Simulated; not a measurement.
Level of theory: DFT PBE, scalar-relativistic, plane waves, PAW. Settings: cutoff 420 eV, Γ-centred meshes spaced at most about 0.3 Å⁻¹ (2π included), Gaussian smearing. No spin polarisation.

Temperature and zero-point effects are left out.

Question: Which of these relaxed structures of Mg3ZnS4 is the lowest in energy?
A. Space group Pm-3m (No. 221), cubic, a = 5.202 Å. Around Mg lie 6 S at 2.60 Å; Zn is surrounded by 6 S at 2.60 Å; S on a site of symmetry 4/mmm has 2 Zn at 2.60 Å and 4 Mg at 2.60 Å; around S on a site of symmetry m-3m lie 6 Mg at 2.60 Å.
B. Space group P-43m (No. 215), cubic, a = 5.635 Å. Mg is surrounded by 4 S at 2.46 Å; around Zn lie 4 S at 2.38 Å; S has 1 Zn at 2.38 Å and 3 Mg at 2.46 Å.

Answer: B. The other, A, lies 66 meV/atom higher. Counting S atoms around Mg and Zn (those within 1.25 times the shortest such distance or 1.15 times the sum of covalent radii): B has Mg 4, Zn 4; A has Mg 6, Zn 6. Both come from invented guesses. Shaken at random and relaxed again, A came back. Shaken at random and relaxed again, B came back.

Cells without such a test can be saddle points. Some candidate types were left out of the draw beforehand, so a known form may be missing.
